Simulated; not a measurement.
Theory: DFT PBE, scalar-relativistic, plane waves, PAW. Several structures of TaF4 from a search were relaxed, and the powder pattern of one of them was computed from 10° to 70° in 2θ (λ = 1.5406 Å).

Cu Kα1 powder pattern (kinematic, no thermal factors).
2θ (°) (relative intensity): 16.41 (64), 17.82 (100), 29.48 (23), 31.28 (11), 31.93 (5), 33.16 (4), 35.52 (18), 36.10 (14), 36.23 (24), 39.09 (4), 43.51 (22), 44.95 (8), 45.30 (7), 46.23 (9), 46.70 (12), 48.50 (13), 49.50 (6), 50.69 (2), 55.39 (6), 55.78 (12), 57.28 (10), 59.73 (11), 60.78 (3), 61.17 (5), 62.40 (4), 65.00 (5), 65.25 (3), 66.10 (3), 66.74 (1), 67.79 (3), 68.24 (6), 69.26 (3), 69.61 (2)

Question: Which structure gives it?
1. Space group P4/mcc (No. 124), tetragonal, a = 6.090 Å, c = 5.160 Å. Ta has 8 F at 2.11 Å and 2 Ta at 2.58 Å; F has 2 Ta at 2.11 Å and 2 F at 2.35 Å.
2. Space group Im-3m (No. 229), cubic, a = 4.839 Å. Ta is surrounded by 8 F at 2.10 Å; around F lie 2 Ta at 2.10 Å and 6 F at 2.42 Å.
3. Space group Pbam (No. 55), orthorhombic, a = 5.601 Å, b = 10.796 Å, c = 2.858 Å. Ta is surrounded by 2 F at 1.88 Å, 4 F at 2.10 Å and 2 Ta at 2.86 Å; F on its first site is surrounded by 1 Ta at 1.88 Å; F on its second site has 2 Ta at 2.10 Å.
4. Space group I4/mmm (No. 139), tetragonal, a = 4.120 Å, c = 9.070 Å. Ta has 2 F at 1.89 Å and 4 F at 2.06 Å; F on a site of symmetry 4mm has 1 Ta at 1.89 Å; F on a site of symmetry mmm has 2 Ta at 2.06 Å.

Answer: 3. Its strongest line, at 2θ = 17.82°, has d = λ/(2 sin θ) = 4.972 Å and is the (1 1 0) reflection of the conventional Pbam cell with a = 5.601 Å, b = 10.796 Å, c = 2.858 Å. The others have their strongest lines at 14.5° (P4/mcc); 23.7° (I4/mmm); 26.0° (Im-3m). In energy it is the lowest of those shown.

These are computed cells and needn't be stable.

Run times: 4 of the runs behind this (PBE cell relaxation; inputs of 5 to 10 atoms) took 6.3 to 68 s of wall time each, on one thread of Arm Neoverse V2. Launch command: `dft run input.yaml --threads 1 --pin off --max-ram 2560MiB --backend cpu --events-out ev --progress --plain --runs-dir out`. The hosts were shared, so the times are rough. The program was a development build.
